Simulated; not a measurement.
## Convergence notes, G0W0 on MgBr2 (fluorite)

MgBr2 in the fluorite structure, relaxed with r2SCAN; one-shot G0W0 without spin-orbit coupling. Note: simulated data, non-magnetic, for a generated structure that need not be the stable one.

```
CELL_PARAMETERS angstrom
0.00000 3.40130 3.40130
3.40130 0.00000 3.40130
3.40130 3.40130 0.00000
ATOMIC_POSITIONS crystal
Mg 0.00000 0.00000 0.00000
Br 0.25000 0.25000 0.25000
Br 0.75000 0.75000 0.75000
```

Gaps are read over the mesh points alone. G0W0 values are finite-basis, finite-mesh values.
```csv
start,potentials,frequency model,mesh,empty bands,screening cutoff (eV),Kohn-Sham gap (eV),G0W0 gap (eV),rough cost
PBE,PAW,contour deformation,4×4×4,127,80,1.78,3.22,15 core-seconds
PBE,PAW,contour deformation,4×4×4,296,140,1.78,3.43,60 core-seconds
PBE,PAW,contour deformation,4×4×4,543,210,1.78,3.53,5 core-minutes
PBE,PAW,contour deformation,6×6×6,127,80,1.78,3.23,90 core-seconds
PBE,PAW,Godby-Needs pole,4×4×4,296,140,1.78,3.40,70 core-seconds
PBE,norm-conserving,contour deformation,4×4×4,296,140,1.77,3.33,2.2 core-minutes
LDA,PAW,contour deformation,4×4×4,296,140,1.51,3.29,70 core-seconds
```

Over the mesh points the PBE gap of 1.78 eV becomes a quasiparticle gap of 3.53 eV (X to Γ), a change of +1.75 eV. Renormalisation factors Z lie between 0.75 and 0.82.

Raising bands and cutoff together moves the gap by +0.21 eV (80 to 140 eV), then +0.10 eV (140 to 210 eV); the last step is still large, so the basis limit isn't reached. A 6×6×6 mesh in place of 4×4×4 changes the opening over PBE by +0.01 eV (the gap on the mesh by +0.01 eV). The Godby-Needs plasmon pole differs from contour deformation by -0.03 eV. Norm-conserving potentials (wave cutoff 1143 eV against 420 eV) shift the quasiparticle gap by -0.10 eV and the PBE gap by -0.01 eV. Starting from LDA (1.51 eV against PBE's 1.78 eV) gives 3.29 eV, -0.14 eV from G0W0@PBE at the same screening cutoff.
